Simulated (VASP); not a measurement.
# MgSe in VASP: notebook, part 2 of 2

VASP 6.6.1. The steps go on from the part before.

**3. Work function, PBE**

INCAR

```
SYSTEM = MgSe
  ALGO = Normal
  DIPOL = 0.5 0.5 0.500
  EDIFF = 1E-7
  ENCUT = 520
  GGA = PE
  IDIPOL = 3
  ISIF = 2
  ISMEAR = 0
  KPAR = 2
  LASPH = .True.
  LCHARG = .True.
  LDIPOL = .True.
  LREAL = .False.
  LVACPOTAV = .True.
  LVHAR = .True.
  LWAVE = .False.
  NELM = 60
  PREC = Accurate
  SIGMA = 0.03
```

KPOINTS

```
k-points
0
Gamma
  7 7 1
  0 0 0
```

POSCAR

```
MgSe                                    
1.0
    3.8537320000      0.0000000000      0.0000000000
    0.0000000000      3.8537320000      0.0000000000
    0.0000000000      0.0000000000     22.1750000000
  Mg              Se            
     4     4
Direct
     1.0000000000000000    1.0000000000000000    0.3211085287648283
     0.5000000000000000    0.5000000000000000    0.4315615907168914
     0.0000000000000000    0.0000000000000000    0.5684384092831084
     0.5000000000000000    0.5000000000000000    0.6788914712351718
     0.5000000000000000    0.5000000000000000    0.3075325456190816
     0.0000000000000000    0.0000000000000000    0.4402176169292782
     0.5000000000000000    0.5000000000000000    0.5597823830707216
     0.0000000000000000    0.0000000000000000    0.6924674543809185
```

Potentials or basis: VASP PAW PBE potentials, release 64 (Mg, Se).

On the command line:

```
> cat potpaw_PBE.64/Mg/POTCAR potpaw_PBE.64/Se/POTCAR > POTCAR
> mpirun -np 2 vasp_std > vasp.out
```

OUTCAR:

```text
SYSTEM = MgSe
   EDIFF = 1E-7
   ENCUT = 520
   GGA = PE
   ISIF = 2
   ISMEAR = 0
   LASPH = .True.
   LREAL = .False.
   NELM = 60
   PREC = Accurate

 ion  position               nearest neighbor table
   1  0.000  0.000  0.321-   6 2.64   5 2.74   5 2.74   5 2.74   5 2.74
   2  0.500  0.500  0.432-   6 2.73   6 2.73   6 2.73   6 2.73   5 2.75   7 2.84
   3  0.000  0.000  0.568-   7 2.73   7 2.73   7 2.73   7 2.73   8 2.75   6 2.84
   4  0.500  0.500  0.679-   7 2.64   8 2.74   8 2.74   8 2.74   8 2.74
   5  0.500  0.500  0.308-   1 2.74   1 2.74   1 2.74   1 2.74   2 2.75
   6  0.000  0.000  0.440-   1 2.64   2 2.73   2 2.73   2 2.73   2 2.73   3 2.84
   7  0.500  0.500  0.560-   4 2.64   3 2.73   3 2.73   3 2.73   3 2.73   2 2.84
   8  0.000  0.000  0.692-   4 2.74   4 2.74   4 2.74   4 2.74   3 2.75

  LATTYP: Found a simple tetragonal cell.
 ALAT       =     3.8537320000
 C/A-ratio  =     5.7541624586

  Lattice vectors:

 A1 = (   3.8537320000,   0.0000000000,   0.0000000000)
 A2 = (   0.0000000000,   3.8537320000,   0.0000000000)
 A3 = (   0.0000000000,   0.0000000000,  22.1750000000)

Analysis of symmetry for initial positions (statically):
=====================================================================
 Subroutine PRICEL returns:
 Original cell was already a primitive cell.

 Routine SETGRP: Setting up the symmetry group for a
 simple tetragonal supercell.

 Subroutine GETGRP returns: Found 16 space group operations
 (whereof  8 operations were pure point group operations)
 out of a pool of 16 trial point group operations.

The static configuration has the point symmetry C_4v.
 The point group associated with its full space group is D_4h.

Analysis of symmetry for dynamics (positions and initial velocities):
=====================================================================
 Subroutine PRICEL returns:
 Original cell was already a primitive cell.

 Routine SETGRP: Setting up the symmetry group for a
[... 133 lines left out ...]
   LEPSILON=     F    determine dielectric tensor
   LRPA    =     F    only Hartree local field effects (RPA)
 non-spin polarized calculation
 Gauss-broadening in eV      SIGMA  =   0.03
  energy-cutoff  :      520.00
  volume of cell :      329.33
 maximum number of plane-waves:      8898
 NGX is ok and might be reduce to    30
   NGX = 15   NGY = 15   NGZ = 83

 dipolmoment           0.000000      0.000000     -0.000000 electrons x Angstroem

 number of electron      32.0000005 magnetization

 dipolmoment           0.000000      0.000000      0.000000 electrons x Angstroem

 Free energy of the ion-electron system (eV)
  ---------------------------------------------------
  ext. energy  EPLUGINS =         0.00000000
  ---------------------------------------------------
  free energy    TOTEN  =       -29.42289870 eV

  energy without entropy =      -29.42289870  energy(sigma->0) =      -29.42289870

 E-fermi :  -1.0566     XC(G=0):  -5.3092

 val. band max:       -1.2310579333   @ k =   0.1429   0.0000   0.0000
 cond. band min:       0.9999535124   @ k =   0.4286   0.4286   0.0000
 fundamental gap:      2.2310114457
 Fermi energy:        -1.0566475297

 k-point     1 :       0.0000    0.0000    0.0000
  band No.  band energies     occupation
      1     -13.7805      2.00000
      2     -13.3074      2.00000
      3     -12.8906      2.00000
      4     -12.6465      2.00000
      5      -4.9396      2.00000
      6      -3.9881      2.00000
[... 229 lines left out ...]
     20       2.2556      0.00000
     21       3.4211      0.00000

------------------------ aborting loop because EDIFF is reached ----------------------------------------

  FORCE on cell =-STRESS in cart. coord.  units (eV):
  Direction    XX          YY          ZZ          XY          YZ          ZX
  --------------------------------------------------------------------------------------
  -------------------------------------------------------------------------------------
  Total       -1.1495846     -1.1495846      0.0424989      0.0000000      0.0000000      0.0000000
  in kB       -5.5927432     -5.5927432      0.2067576      0.0000000      0.0000000      0.0000000
  external PRESSURE =      -3.6595763 kB  Pullay stress =       0.0000000 kB

 VOLUME and BASIS-vectors are now :
 -----------------------------------------------------------------------------
  energy-cutoff  :      520.00
  volume of cell :      329.33
      direct lattice vectors                 reciprocal lattice vectors
     3.853732000  0.000000000  0.000000000     0.259488724  0.000000000  0.000000000
     0.000000000  3.853732000  0.000000000     0.000000000  0.259488724  0.000000000
     0.000000000  0.000000000 22.175000000     0.000000000  0.000000000  0.045095829

 POSITION                                       TOTAL-FORCE (eV/Angst)
 -----------------------------------------------------------------------------------
      0.00000      0.00000      7.12058        -0.000000      0.000000      0.008677
      1.92687      1.92687      9.56988        -0.000000     -0.000000     -0.009254
      0.00000      0.00000     12.60512         0.000000      0.000000      0.009254
      1.92687      1.92687     15.05442         0.000000      0.000000     -0.008677
      1.92687      1.92687      6.81953         0.000000      0.000000     -0.007341
      0.00000      0.00000      9.76183         0.000000      0.000000     -0.009503
      1.92687      1.92687     12.41317         0.000000     -0.000000      0.009503
      0.00000      0.00000     15.35547         0.000000      0.000000      0.007341
 -----------------------------------------------------------------------------------
    total drift:                               -0.000000      0.000000      0.000000

  FREE ENERGIE OF THE ION-ELECTRON SYSTEM (eV)
  ---------------------------------------------------
  free  energy   TOTEN  =       -29.4228987030 eV

  energy  without entropy=      -29.4228987030  energy(sigma->0) =      -29.42289870

 vacuum level on the upper side and lower side of the slab         4.197         4.197
```

OSZICAR:

```text
N       E                     dE             d eps       ncg     rms          rms(c)
DAV:   1     0.197587793452E+03    0.19759E+03   -0.10616E+04   420   0.114E+03
DAV:   2    -0.140943282517E+01   -0.19900E+03   -0.19169E+03   618   0.182E+02
DAV:   3    -0.298502508457E+02   -0.28441E+02   -0.28222E+02   518   0.765E+01
[... 16 lines left out ...]
DAV:  20    -0.294228954294E+02   -0.11355E-04   -0.47690E-07   472   0.287E-03    0.131E-03
DAV:  21    -0.294228971442E+02   -0.17148E-05   -0.10465E-07   338   0.239E-03    0.492E-04
DAV:  22    -0.294228985477E+02   -0.14035E-05   -0.13497E-07   358   0.141E-03    0.311E-04
DAV:  23    -0.294228986570E+02   -0.10932E-06   -0.97857E-09   330   0.651E-04    0.130E-04
DAV:  24    -0.294228987030E+02   -0.45948E-07   -0.10036E-08   310   0.499E-04
   1 F= -.29422899E+02 E0= -.29422899E+02  d E =-.324836E-17
```

stdout:

```text
POSCAR found type information on POSCAR MgSe
 POSCAR found :  2 types and       8 ions
 scaLAPACK will be used
 LDA part: xc-table for (Slater+PW92), standard interpolation
 POSCAR, INCAR and KPOINTS ok, starting setup
 FFT: planning ... GRIDC
 FFT: planning ... GRID_SOFT
 FFT: planning ... GRID
 WAVECAR not read
 entering main loop
 -----------------------------------------------------------------------------
|                                                                             |
|           W    W    AA    RRRRR   N    N  II  N    N   GGGG   !!!           |
|           W    W   A  A   R    R  NN   N  II  NN   N  G    G  !!!           |
|           W    W  A    A  R    R  N N  N  II  N N  N  G       !!!           |
|           W WW W  AAAAAA  RRRRR   N  N N  II  N  N N  G  GGG   !            |
|           WW  WW  A    A  R   R   N   NN  II  N   NN  G    G                |
|           W    W  A    A  R    R  N    N  II  N    N   GGGG   !!!           |
|                                                                             |
|     Did not find any points to average over, which means that no vacuum     |
|     field-free region was found. Please increase the size of  your cell     |
|     in the dimension of the dipole correction to obtain accurate            |
|     workfunction values.                                                    |
|                                                                             |
 -----------------------------------------------------------------------------
```

It took 81 s on 2 MPI ranks of Intel Xeon Platinum 8259CL at 2.50GHz (Skylake/Cascade Lake), shared host; peak memory 0.38 GiB.

What came out:

```yaml
Free_energy: -29.4229 eV
Largest_force: 0.010 eV/Å
Band_gap_on_the_k_mesh: 2.23 eV, indirect (least direct gap 2.35 eV)
Ionisation_potential_of_the_upper_face: 5.43 eV
```

Forces in eV/Å, atoms in the order of the input:
```
Mg   0.000  0.000  0.009
Mg   0.000  0.000 -0.009
Mg   0.000  0.000  0.009
Mg   0.000  0.000 -0.009
Se   0.000  0.000 -0.007
Se   0.000  0.000 -0.010
Se   0.000  0.000  0.010
Se   0.000  0.000  0.007
```
